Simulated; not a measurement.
Level of theory: DFT PBE, scalar-relativistic, plane waves, PAW. Settings: cutoff 420 eV, Γ-centred meshes spaced at most about 0.3 Å⁻¹ (2π included), Gaussian smearing. No spin polarisation.

All energies are static (0 K, no zero-point motion).

Question: Which of these relaxed structures of Sn4SeS3 is the lowest in energy?
A.

Space group P4/mmm (No. 123). a = 4.176 Å, b = 4.176 Å, c = 11.807 Å, α = 90.00°, β = 90.00°, γ = 90.00°
| atom | site | symmetry | x | y | z |
| --- | --- | --- | --- | --- | --- |
| Sn | 1a | 4/mmm | 0.0000 | 0.0000 | 0.0000 |
| Sn | 2h | 4mm | 0.5000 | 0.5000 | 0.2447 |
| Sn | 1b | 4/mmm | 0.0000 | 0.0000 | 0.5000 |
| Se | 1d | 4/mmm | 0.5000 | 0.5000 | 0.5000 |
| S | 2g | 4mm | 0.0000 | 0.0000 | 0.7519 |
| S | 1c | 4/mmm | 0.5000 | 0.5000 | 0.0000 |

B.

Space group Cm (No. 8). a = 24.037 Å, b = 4.120 Å, c = 4.339 Å, α = 90.00°, β = 99.65°, γ = 90.00°
```json
{"atom": "Sn", "site": "2a", "symmetry": "m", "x": "0.5575", "y": "0.5000", "z": "0.1759"}
{"atom": "Sn", "site": "2a", "symmetry": "m", "x": "0.9334", "y": "0.5000", "z": "0.6153"}
{"atom": "Sn", "site": "2a", "symmetry": "m", "x": "0.8100", "y": "0.5000", "z": "0.9896"}
{"atom": "Sn", "site": "2a", "symmetry": "m", "x": "0.6881", "y": "0.0000", "z": "0.3752"}
{"atom": "Se", "site": "2a", "symmetry": "m", "x": "0.5487", "y": "0.0000", "z": "0.6333"}
{"atom": "S", "site": "2a", "symmetry": "m", "x": "0.9471", "y": "0.0000", "z": "0.0335"}
{"atom": "S", "site": "2a", "symmetry": "m", "x": "0.7974", "y": "0.0000", "z": "0.3824"}
{"atom": "S", "site": "2a", "symmetry": "m", "x": "0.7011", "y": "0.5000", "z": "0.7949"}
```

Answer: B. The other, A, lies 28 meV/atom higher. Counting S or Se atoms around Sn (for each partner element, those within 1.25 times its shortest distance or 1.15 times the sum of covalent radii, where it is the nearest in units of that sum or under 1.3; a plus sign parts groups by distance over the sum of covalent radii; the shortest distance is added where it exceeds 1.18 times the sum of covalent radii; a slash parts the counts of unlike sites): B has Sn 3/3+2/5; A has Sn 6/6 from 2.9 Å. Origin: A, invented; B, invented, then shaken at random and relaxed again. Shaken at random and relaxed again, A falls into B, 28 meV/atom lower, so it is a saddle point or a shallow minimum.

No dispersion correction is applied, so the spacing and binding between layers, chains or molecules are poorly described (Cm), and this can change margins and order among such cells. Cells without such a test can be saddle points. Some types were kept out of the candidates beforehand, so the set may lack a known form.
